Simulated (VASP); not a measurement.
Crystal: BPt.

```
B Pt
1.0
     3.03736    0.00000    0.00000
    -1.51868    2.63043    0.00000
     0.00000    0.00000    7.43998
B Pt
3 3
Direct
  0.00000 0.00000 0.00000
  0.33333 0.66667 0.33333
  0.66667 0.33333 0.66667
  0.66667 0.33333 0.16667
  0.00000 0.00000 0.50000
  0.33333 0.66667 0.83333
```

The cell was built by a generator and needn't be a form met in nature.

| Property | Result |
| --- | --- |
| Program | VASP 6.6.1 |
| Task | relaxation of cell and atoms |
| Functional | PBE |
| Potentials or basis | VASP PAW PBE potentials, release 64 (B, Pt) |
| Cutoff | 600 eV |
| k mesh | 9 × 9 × 4 |
| Occupations | gaussian, width 0.1 eV |
| Spin | no spin polarisation |

At the start: pressure 56.0 GPa; volume 9.91 Å³/atom.

How do energy, volume and symmetry change on relaxing?

Over 5 steps the energy falls by 258.9 meV/atom and the volume is 11.63 Å³/atom (+17.4 %); space group Fm-3m (No. 225, to 0.05 Å).

The path:
```csv
step,energy change (eV),largest force (eV/Å),pressure (GPa),volume (Å³)
1,0.0000,0.0000,55.96,59.44
2,2.0298,0.0000,-34.57,94.45
3,-1.5416,0.0000,-3.47,70.87
4,-1.5528,0.0000,-0.79,70.04
5,-1.5534,0.0000,0.01,69.81
```

Final structure:
```
B Pt
1.0
     3.20547    0.00000    0.00000
    -1.60273    2.77602    0.00000
     0.00000    0.00000    7.84482
B Pt
3 3
Direct
  0.00000 0.00000 0.00000
  0.33333 0.66667 0.33333
  0.66667 0.33333 0.66667
  0.66667 0.33333 0.16667
  0.00000 0.00000 0.50000
  0.33333 0.66667 0.83333
```

Caveat: the volume moved by over 15 % at a fixed basis, so the end points are rough; the run breaks the cell's symmetry a little.

The PBE cell relaxation behind this (6 atoms in its input) needed 80 s of wall time on one MPI rank of Intel Xeon 6975P-C (Granite Rapids). Launch command: `mpirun -np 1 vasp_std > vasp.out`. The host was shared with other jobs.
